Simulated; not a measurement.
input.yaml

```yaml
crystal:
  lattice:
    - [5.5667935066, 0.0, 0.0]
    - [-2.7833967533, 4.8209845944, 0.0]
    - [0.0, 0.0, 3.281354502]
  atoms:
    - { symbol: Hg, position: [1.0, 1.0, 0.0] }
    - { symbol: Hg, position: [0.3333333333, 0.6666666667, 0.5] }
    - { symbol: Hg, position: [0.6666666667, 0.3333333333, 0.5] }
hamiltonian:
  xc: pbe
  pseudopotentials:
    kind: paw
    paw:
      Hg: "pseudopotentials/Hg.paw"
basis:
  ecutwfc: 420
  fft_grid_basis: typed
kpoints:
  mp_grid: { grid: [9, 9, 13], shift: [0, 0, 0] }
magnetization:
  spin_polarized: false
scf:
  occupations: { method: fermi_dirac, width: 0.1 }
```

and its output:

```
Engine: dft, x86_64-unknown-linux-gnu
Pseudopotentials: kind: paw
Pseudopotential: Hg, paw, valence charge 20, recommended cutoff 420 eV (normal) 
Functional definition: PBE
  parameter kappa = 0.804
  parameter beta = 0.06672455060314922
  exchange = pbe_x(kappa = kappa, mu = beta*pi^2/3)
  correlation = pbe_c(beta = beta)
Crystal: 3 atoms, lattice volume = 88.063 Å³
Basis set: ecut = 420 eV, 1703 PW (Γ)
Bands: 35, of which v1, the nominal top of the filled ones, is band 30 counted from 1 (29 counted from 0)
Symmetry: 24 space group operations
Space group: P6/mmm (ITA 191), of the structure as read, at distance tolerance 4.4e-5 Å
k-points: 84 of 1053
Non-local potential: Hg, projectors of the file, l = 0: 3, l = 1: 2, l = 2: 2, l = 3: 1
PAW form: soft (Blöchl's): semilocal exchange-correlation on the pseudo side does not see the compensation charge
PAW one-centre angular grid: Hg, 590 points (default); XC on 64 Gauss nodes
Initial density: superposition of atomic densities (neutral atoms: chi_scale 0, normalization atom), corrected by the library's trained network
Initial wavefunctions: pseudopotential atomic-orbital guess
Functional: x = pbe(κ = 0.804, μ = 0.2195149727645171), c = pbe(β = 0.06672455060314922)
SCF iter   1: F=—  HF=-41440.374056 eV  |F-HF|=—  |Δ(HF+E_count)|=         —  Δρ=1.31e-3  dr2=2.38e-3  ethr=1.77e-3  ⟨swp⟩=5.7  Hψ=10198  notcnv=0
SCF iter   2: F=—  HF=-41440.375332 eV  |F-HF|=—  |Δ(HF+E_count)|=   1.28e-3  Δρ=7.66e-4  dr2=9.42e-4  ethr=3.96e-6  ⟨swp⟩=2.1  Hψ=4994  notcnv=0
SCF iter   3: F=—  HF=-41440.375158 eV  |F-HF|=—  |Δ(HF+E_count)|=   1.73e-4  Δρ=1.83e-4  dr2=4.31e-5  ethr=1.57e-6  ⟨swp⟩=2.6  Hψ=4394  notcnv=0
SCF iter   4: F=—  HF=-41440.375182 eV  |F-HF|=—  |Δ(HF+E_count)|=   2.33e-5  Δρ=4.44e-5  dr2=1.35e-6  ethr=7.18e-8  ⟨swp⟩=2.5  Hψ=4408  notcnv=0
SCF iter   5: F=—  HF=-41440.375182 eV  |F-HF|=—  |Δ(HF+E_count)|=   5.71e-7  Δρ=1.56e-5  dr2=1.45e-7  ethr=2.26e-9  ⟨swp⟩=2.0  Hψ=4754  notcnv=0
SCF iter   6: F=-41440.375182 eV  HF=-41440.375182 eV  |F-HF|=1.23e-8  |Δ(HF+E_count)|=   1.29e-7  Δρ=3.29e-6  dr2=6.24e-9  ethr=1.67e-10  ⟨swp⟩=2.7  Hψ=5861  notcnv=0
SCF 1 converged in 6 iterations: F = -41440.375182 eV  dr2 = 6.24e-9
SCF converged after 6 iterations
Free energy (F): -41440.375182 eV
Harris-Foulkes:  -41440.375182 eV  (|F-HF|=1.23e-8)
Internal energy: -41440.362028 eV  (E = F + TS)
E sigma→0 (E₀):  -41440.368605 eV
Entropy (-TS):   -0.013154 eV (-4.385 meV/atom)
Fermi energy:    11.017917 eV
--- Per-component energies (eV) ---
  E_band       = -1364.057349
  E_kinetic    = 1813.908957
  E_local      = -8518.119734  (includes V_loc(G=0)·N_el)
  E_nonlocal   = 218.197878
  E_hartree    = 3620.396885
  E_xc         = -660.906224
  E_vxc        = -785.982242  (∫ρ·V_xc dr)
  E_paw        = -29836.836892  (= ΣΔE_a)
  E_vpaw       = -1332.859908  (= ΣTr[D̂ρ^β])
  E_aug_tail   = 0.002776  (compensation charges beyond the density's cutoff)
  E_ewald      = -8077.005676
  E_smearing   = -0.013154  (= −TS)
  E_closure    = 0.000000  (closes the sum)
  Σ components = -41440.375182   (vs F -41440.375182, Δ=0.00e0)
```

The run behind this (3 atoms in its input) took 13 s on one thread (processor not recorded). The program was a development build.
